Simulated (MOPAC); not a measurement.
**PM7 on HfO2: a test of settings**

Which settings matter? One reference run, then one change at a time; some changes are unwise on purpose.

Program: MOPAC 23.2.5. Level of theory: PM7, atoms fixed, no spin polarisation. These are calculated values, not measurements.

## 1. The system as given

It takes space group P-6m2 (No. 187, hexagonal). The conventional cell has a = 3.096 Å, b = 3.096 Å, c = 29.684 Å, α = 90.00°, β = 90.00°, γ = 120.00°. Hf (site symmetry -6m2) is surrounded by 6 O at 2.13 Å. Around O (site symmetry 3m) lie 3 Hf at 2.13 Å.

Structure file:

```cif
data_structure
_symmetry_space_group_name_H-M 'P-6m2'
_symmetry_Int_Tables_number 187
_cell_length_a 3.0960
_cell_length_b 3.0960
_cell_length_c 29.6841
_cell_angle_alpha 90.000
_cell_angle_beta 90.000
_cell_angle_gamma 120.000
_cell_volume 246.41
loop_
_atom_site_label
_atom_site_type_symbol
_atom_site_symmetry_multiplicity
_atom_site_Wyckoff_symbol
_atom_site_fract_x
_atom_site_fract_y
_atom_site_fract_z
_atom_site_occupancy
Hf1 Hf 1 c 0.33333 0.66667 0.00000 1
O1 O 2 i 0.66667 0.33333 0.03884 1
```

The cell holds a single layer (2H monolayer) with vacuum along c; the form is built, and need not be the compound's stable one.

## 2. The reference run

The gap of PM6 and PM7 is a difference of Hartree-Fock-like orbital energies, with no screening; it often comes out too large, and it hangs on the parameters.

The input, run.mop:

```
PM7 1SCF GRADIENTS AUX(PRECISION=6) THREADS=1
crystal as a cluster of 4x4x1 conventional cells

Hf -0.000000 1 1.787498 1 9.000000 1
O 1.548018 1 0.893749 1 10.152987 1
O 1.548018 1 0.893749 1 7.847013 1
Hf -1.548018 1 4.468744 1 9.000000 1
O -0.000000 1 3.574995 1 10.152987 1
O -0.000000 1 3.574995 1 7.847013 1
Hf -3.096037 1 7.149991 1 9.000000 1
O -1.548018 1 6.256242 1 10.152987 1
O -1.548018 1 6.256242 1 7.847013 1
Hf -4.644055 1 9.831237 1 9.000000 1
O -3.096037 1 8.937488 1 10.152987 1
O -3.096037 1 8.937488 1 7.847013 1
Hf 3.096037 1 1.787498 1 9.000000 1
O 4.644055 1 0.893749 1 10.152987 1
O 4.644055 1 0.893749 1 7.847013 1
Hf 1.548018 1 4.468744 1 9.000000 1
O 3.096037 1 3.574995 1 10.152987 1
O 3.096037 1 3.574995 1 7.847013 1
Hf -0.000000 1 7.149991 1 9.000000 1
O 1.548018 1 6.256242 1 10.152987 1
O 1.548018 1 6.256242 1 7.847013 1
Hf -1.548018 1 9.831237 1 9.000000 1
O -0.000000 1 8.937488 1 10.152987 1
O -0.000000 1 8.937488 1 7.847013 1
Hf 6.192074 1 1.787498 1 9.000000 1
O 7.740092 1 0.893749 1 10.152987 1
O 7.740092 1 0.893749 1 7.847013 1
Hf 4.644055 1 4.468744 1 9.000000 1
O 6.192074 1 3.574995 1 10.152987 1
O 6.192074 1 3.574995 1 7.847013 1
Hf 3.096037 1 7.149991 1 9.000000 1
O 4.644055 1 6.256242 1 10.152987 1
O 4.644055 1 6.256242 1 7.847013 1
Hf 1.548018 1 9.831237 1 9.000000 1
O 3.096037 1 8.937488 1 10.152987 1
O 3.096037 1 8.937488 1 7.847013 1
Hf 9.288110 1 1.787498 1 9.000000 1
O 10.836129 1 0.893749 1 10.152987 1
O 10.836129 1 0.893749 1 7.847013 1
Hf 7.740092 1 4.468744 1 9.000000 1
O 9.288110 1 3.574995 1 10.152987 1
O 9.288110 1 3.574995 1 7.847013 1
Hf 6.192074 1 7.149991 1 9.000000 1
O 7.740092 1 6.256242 1 10.152987 1
O 7.740092 1 6.256242 1 7.847013 1
Hf 4.644055 1 9.831237 1 9.000000 1
O 6.192074 1 8.937488 1 10.152987 1
O 6.192074 1 8.937488 1 7.847013 1
Tv 12.384147 1 0.000000 1 0.000000 1
Tv -6.192074 1 10.724986 1 0.000000 1
```

Started as:

```console
mopac run.mop
```

Log, shortened:

```text
[...]
           Empirical Formula: O32 Hf16  =    48 atoms
[...]
     SCF FIELD WAS ACHIEVED
[...]
                                                       MOPAC v23.2.5 Linux
          FINAL HEAT OF FORMATION =      -2883.21756 KCAL/MOL =  -12063.38227 KJ/MOL
          GRADIENT NORM           =        402.85716          =       58.14742 PER ATOM
          IONIZATION POTENTIAL    =         12.940751 EV
          HOMO LUMO ENERGIES (EV) =        -12.941 -3.796
          NO. OF FILLED LEVELS    =        128
          MOLECULAR WEIGHT        =       3367.8208         POINT GROUP:  C2v
          SCF CALCULATIONS        =          1
          WALL-CLOCK TIME         =      7.070 SECONDS
          COMPUTATION TIME        =      7.071 SECONDS
[...]
                             CARTESIAN COORDINATES
   1   Hf       -0.000000000     1.787498000     9.000000000
   2    O        1.548018000     0.893749000    10.152987000
   3    O        1.548018000     0.893749000     7.847013000
   4   Hf       -1.548018000     4.468744000     9.000000000
   5    O       -0.000000000     3.574995000    10.152987000
   6    O       -0.000000000     3.574995000     7.847013000
   7   Hf       -3.096037000     7.149991000     9.000000000
   8    O       -1.548018000     6.256242000    10.152987000
   9    O       -1.548018000     6.256242000     7.847013000
  10   Hf       -4.644055000     9.831237000     9.000000000
  11    O       -3.096037000     8.937488000    10.152987000
  12    O       -3.096037000     8.937488000     7.847013000
  13   Hf        3.096037000     1.787498000     9.000000000
[...]
              NET ATOMIC CHARGES AND DIPOLE CONTRIBUTIONS
  ATOM NO.   TYPE          CHARGE      No. of ELECS.   s-Pop       p-Pop       d-Pop
    1         Hf           1.030636        2.9694     0.58303     0.18554     2.20079
    2          O          -0.515398        6.5154     1.86357     4.65183
    3          O          -0.515244        6.5152     1.86362     4.65162
    4         Hf           1.030633        2.9694     0.58303     0.18554     2.20080
    5          O          -0.515339        6.5153     1.86358     4.65176
    6          O          -0.515293        6.5153     1.86361     4.65168
    7         Hf           1.030640        2.9694     0.58303     0.18554     2.20079
    8          O          -0.515425        6.5154     1.86356     4.65186
    9          O          -0.515208        6.5152     1.86363     4.65158
   10         Hf           1.030650        2.9693     0.58303     0.18554     2.20078
   11          O          -0.515347        6.5153     1.86358     4.65176
   12          O          -0.515295        6.5153     1.86361     4.65169
[...]
 * JOB ENDED NORMALLY *
[...]
```

Run time: 7.3 s. Hardware: 1 thread of Arm Neoverse V1, shared host; peak memory 0.025 GiB.

Gap 9.15 eV. The 48 atoms of the cluster fold only a few k-points onto the zone centre, so gap and energy may not be converged in the cluster's size.

## 3. Change: method = RM1

Changes to run.mop since step 2:

```diff
@@ -1,2 +1,2 @@
-PM7 1SCF GRADIENTS AUX(PRECISION=6) THREADS=1
+RM1 1SCF GRADIENTS AUX(PRECISION=6) THREADS=1
 crystal as a cluster of 4x4x1 conventional cells
```

Started as:

```console
mopac run.mop
```

Log:

```text
[... start of the log left out ...]
    40        Hf          7.7401      4.4687      9.0000
    41         O          9.2881      3.5750     10.1530
    42         O          9.2881      3.5750      7.8470
    43        Hf          6.1921      7.1500      9.0000
    44         O          7.7401      6.2562     10.1530
    45         O          7.7401      6.2562      7.8470
    46        Hf          4.6441      9.8312      9.0000
    47         O          6.1921      8.9375     10.1530
    48         O          6.1921      8.9375      7.8470

  O: (RM1): G.B. ROCHA, R.O. FREIRE, A.M.SIMAS, J.J.P. STEWART, J. COMP. CHEM. 27, 1101 (2006)
 DATA ARE NOT AVAILABLE FOR ELEMENT NO. 72

          SOME ELEMENTS HAVE BEEN SPECIFIED FOR WHICH
          NO PARAMETERS ARE AVAILABLE.  CALCULATION STOPPED.

          Parameters for some elements are missing

           Empirical Formula: O32 Hf16  =    48 atoms

 ******************************************************************************
 *                                                                            *
 *     Error and normal termination messages reported in this calculation     *
 *                                                                            *
 * Parameters for some elements are missing                                   *
 * JOB ENDED NORMALLY                                                         *
 *                                                                            *
 ******************************************************************************

 TOTAL JOB TIME:             0.01 SECONDS

 == MOPAC DONE ==
```

It took 0.05 s on 1 thread of Arm Neoverse V1, shared host; peak memory 0.014 GiB.

The program refused the job: «Parameters for some elements are missing».

## 4. Change: method = PM6-ORG

Changes to run.mop since step 3:

```diff
@@ -1,2 +1,2 @@
-RM1 1SCF GRADIENTS AUX(PRECISION=6) THREADS=1
+PM6-ORG 1SCF GRADIENTS AUX(PRECISION=6) THREADS=1
 crystal as a cluster of 4x4x1 conventional cells
```

Started as:

```console
mopac run.mop
```

Log:

```text
[... start of the log left out ...]
    36         O          3.0960      8.9375      7.8470
    37        Hf          9.2881      1.7875      9.0000
    38         O         10.8361      0.8937     10.1530
    39         O         10.8361      0.8937      7.8470
    40        Hf          7.7401      4.4687      9.0000
    41         O          9.2881      3.5750     10.1530
    42         O          9.2881      3.5750      7.8470
    43        Hf          6.1921      7.1500      9.0000
    44         O          7.7401      6.2562     10.1530
    45         O          7.7401      6.2562      7.8470
    46        Hf          4.6441      9.8312      9.0000
    47         O          6.1921      8.9375     10.1530
    48         O          6.1921      8.9375      7.8470

          DATA ARE NOT AVAILABLE FOR ELEMENT NO. 72

          Parameters for some elements are missing

           Empirical Formula: O32 Hf16  =    48 atoms

 ******************************************************************************
 *                                                                            *
 *     Error and normal termination messages reported in this calculation     *
 *                                                                            *
 * Parameters for some elements are missing                                   *
 * JOB ENDED NORMALLY                                                         *
 *                                                                            *
 ******************************************************************************

 TOTAL JOB TIME:             0.01 SECONDS

 == MOPAC DONE ==
```

It took 0.05 s on 1 thread of Arm Neoverse V1, shared host; peak memory 0.014 GiB.

The program refused the job: «Parameters for some elements are missing».

## 5. Change: method = PM6-D3H4

Changes to run.mop since step 4:

```diff
@@ -1,2 +1,2 @@
-PM6-ORG 1SCF GRADIENTS AUX(PRECISION=6) THREADS=1
+PM6-D3H4 1SCF GRADIENTS AUX(PRECISION=6) THREADS=1
 crystal as a cluster of 4x4x1 conventional cells
```

Started as:

```console
mopac run.mop
```

Log, shortened:

```text
[...]
           Empirical Formula: O32 Hf16  =    48 atoms
[...]
     SCF FIELD WAS ACHIEVED
[...]
                                                       MOPAC v23.2.5 Linux
          FINAL HEAT OF FORMATION =       3484.32086 KCAL/MOL =   14578.39846 KJ/MOL
          GRADIENT NORM           =       1738.75939          =       250.96831 PER ATOM
          IONIZATION POTENTIAL    =          5.282703 EV
          HOMO LUMO ENERGIES (EV) =         -5.283  0.898
          NO. OF FILLED LEVELS    =        128
          MOLECULAR WEIGHT        =       3367.8208         POINT GROUP:  C2v
          SCF CALCULATIONS        =          1
          WALL-CLOCK TIME         =      7.945 SECONDS
          COMPUTATION TIME        =      7.945 SECONDS
[...]
              NET ATOMIC CHARGES AND DIPOLE CONTRIBUTIONS
  ATOM NO.   TYPE          CHARGE      No. of ELECS.   s-Pop       p-Pop       d-Pop
    1         Hf           0.358727        3.6413     0.50505     1.24266     1.89356
    2          O          -0.179427        6.1794     1.57381     4.60562
    3          O          -0.179319        6.1793     1.57385     4.60547
    4         Hf           0.358771        3.6412     0.50506     1.24266     1.89352
    5          O          -0.179396        6.1794     1.57383     4.60556
    6          O          -0.179350        6.1793     1.57385     4.60550
    7         Hf           0.358761        3.6412     0.50505     1.24267     1.89351
    8          O          -0.179354        6.1794     1.57384     4.60552
    9          O          -0.179400        6.1794     1.57382     4.60558
   10         Hf           0.358732        3.6413     0.50505     1.24266     1.89355
   11          O          -0.179286        6.1793     1.57387     4.60541
   12          O          -0.179478        6.1795     1.57381     4.60567
[...]
 * JOB ENDED NORMALLY *
[...]
```

Run time: 8.2 s. Hardware: 1 thread of Arm Neoverse V1, shared host; peak memory 0.031 GiB.

Totals of another method or basis aren't compared here. The state is unphysical (a heat of formation of +73 kcal/mol an atom), so these numbers say nothing of the crystal.

[end of part 1 of 2]
